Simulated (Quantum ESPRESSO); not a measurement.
Runs of Quantum ESPRESSO 7.5 on TiSe. The structure is hexagonal, space group P6_3mc (No. 186). The conventional cell has a = 4.384 Å, b = 4.384 Å, c = 7.180 Å, α = 90.00°, β = 90.00°, γ = 120.00°. Ti (site symmetry 3m) is surrounded by 4 Se at 2.69 Å. Around Se (site symmetry 3m) lie 4 Ti at 2.69 Å. The cell comes from a database or a generator and needn't be the stable form of this composition.

```tsv
level	form of the LDA correlation	gap on the mesh (eV)	pressure (GPa)	moment (μB)	largest force (eV/Å)
PBEsol+U	-	2.45	0.4	0.00	0.07
RPBE+U	-	2.87	4.4	0.00	0.07
LDA+U	PZ81	2.27	(b)	0.00	0.08
PW91+U	-	(c)	2.3	0.00	0.07
revPBE+U	-	2.82	(a)	0.00	0.07
```

Alike in all rows: task single point; potentials or basis SPMS 1.0 PBE; spin collinear, antiferromagnetic start; Ti d U = 6 eV; cell as given; k mesh 5 × 5 × 3; cutoff (eV) 952; smearing gaussian 0.05 eV.

Fill in the values left out.

(a) 3.9; (b) -1.7; (c) 2.66.

Caveats: the potentials were made for another functional, which shifts forces and pressure; an odd mesh through Γ misses points on the zone boundary, where band edges often lie.

A k mesh can miss the band edges, and the runs leave out spin-orbit coupling on Se.

Runs at the PBE level aren't shown here.

Wall-clock times with 4 atoms in the input: RPBE+U single point, 3 min; PW91+U single point, 3.1 min; PBEsol+U single point, 3.1 min; revPBE+U single point, 3.2 min; LDA+U single point, 3.3 min. They ran on 2 MPI ranks of Arm Neoverse N1. This isn't a like-for-like benchmark. The hosts were shared, so the times are rough.
